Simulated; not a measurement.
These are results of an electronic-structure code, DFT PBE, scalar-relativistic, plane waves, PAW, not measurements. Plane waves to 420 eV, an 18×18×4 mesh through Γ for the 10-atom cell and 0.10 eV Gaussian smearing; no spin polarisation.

Formation energies are uncorrected and refer to the elements' standard structures at the same level (N₂ as a molecule).

Q: Find a candidate hexagonal metal made of N, Ti and W, with a formation energy near −0.80 eV/atom and a density near 11.81 g/cm³, in a cell of 10 atoms.

A: Ti2W3N5, space group P-6m2 (No. 187). Around Ti lie 6 N at 2.20 Å, 2 W at 2.80 Å and 6 Ti at 2.88 Å; W on a site of symmetry 3m has 6 N at 2.14–2.19 Å, 1 Ti at 2.80 Å and 7 W at 2.87–2.88 Å; W on a site of symmetry -6m2 has 6 N at 2.15 Å, 2 Ti at 2.80 Å and 6 W at 2.88 Å; N on a site of symmetry -6m2 has 6 W at 2.19 Å; 2 more sites not described.

```
Ti W N
1.0
     2.87749    0.00000    0.00000
    -1.43874    2.49198    0.00000
     0.00000    0.00000   14.06903
Ti W N
2 3 5
Direct
  0.33333 0.66667 0.30064
  0.33333 0.66667 0.69936
  0.33333 0.66667 0.10188
  0.33333 0.66667 0.50000
  0.33333 0.66667 0.89812
  0.00000 0.00000 0.00000
  0.00000 0.00000 0.19780
  0.00000 0.00000 0.40300
  0.00000 0.00000 0.59700
  0.00000 0.00000 0.80220
```

| Property | Result |
| --- | --- |
| Volume per atom | 10.09 Å³ |
| Density | 11.81 g/cm³ |
| Formation energy | −0.80 eV/atom |
| Gap on the 18×18×4 mesh of the 10-atom cell | 0 eV (a metal) |

The structure comes from a generated guess, relaxed at this level; another structure or a mixture of phases may lie lower. Other answers may fit too; this one was computed.

These runs have no spin–orbit coupling, which can matter for W. Symmetry constrained the relaxation, so the result can be a saddle point.

Wall-clock times with 10 atoms in the input, where recorded: PBE single point, 41 s; PBE cell relaxation (4 runs), 31 s to 9.2 min each. They ran on one thread of AMD EPYC (Zen 3). Launch command: `dft run input.yaml --threads 1 --pin off --max-ram 2560MiB --backend cpu --events-out ev --progress --plain --runs-dir out`. The times give a sense of scale, and aren't a controlled comparison. The hosts were shared, and the program was a development build.
